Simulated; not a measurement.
## A strain series on CuF (zincblende): epitaxial in the xy plane

CuF in the zincblende structure, relaxed with r2SCAN in a PAW code, then strained (epitaxial in the xy plane; changes of length per length, axes as in the cell below) with the atoms relaxed again within the symmetry that is left. The symmetry is F-43m (No. 216, cubic); a = 4.780 Å in the conventional setting, 13.65 Å³ an atom. Cu is surrounded by 4 F at 2.07 Å; F is surrounded by 4 Cu at 2.07 Å. Spin-unpolarised throughout. Whether this structure exists isn't addressed.

```xyz
2
Lattice="0.0000 2.3899 2.3899 2.3899 0.0000 2.3899 2.3899 2.3899 0.0000" Properties=species:S:1:pos:R:3 pbc="T T T"
Cu    0.0000    0.0000    0.0000
F     1.1950    1.1950    1.1950
```

Gaps are the least over each mesh (HSE06 6×6×6 when unstrained) and the special points, which keep their unstrained names.

```
strain (%)  free normal strain (%)  gap, HSE06 (eV)  edges, HSE06
     -0.65                   +1.52            0.381             Γ
       0.0                    0.00            0.387             Γ
     +1.79                   -4.47            0.327             Γ
     +4.16                   -9.95            0.335             Γ
```

Between zero and the nearest strains the slope of the HSE06 gap against strain is +0.009 eV per percent for negative and -0.034 for positive strain; it falls either way, as happens when edge states split or other valleys take over.

The meshes of the hybrids are coarse, so their gaps aren't converged to the digits shown.

Time and hardware: 4 timed runs behind this (HSE06 single point; inputs of 2 atoms) took 22 s to 2.8 min of wall time each, on 2 to 4 threads (processor not recorded). Launch command of the longest: `dft run input.yaml --threads 2 --pin off --max-ram 2211MiB --backend cpu --events-out ev --progress --plain --runs-dir out`. The program was a development build.
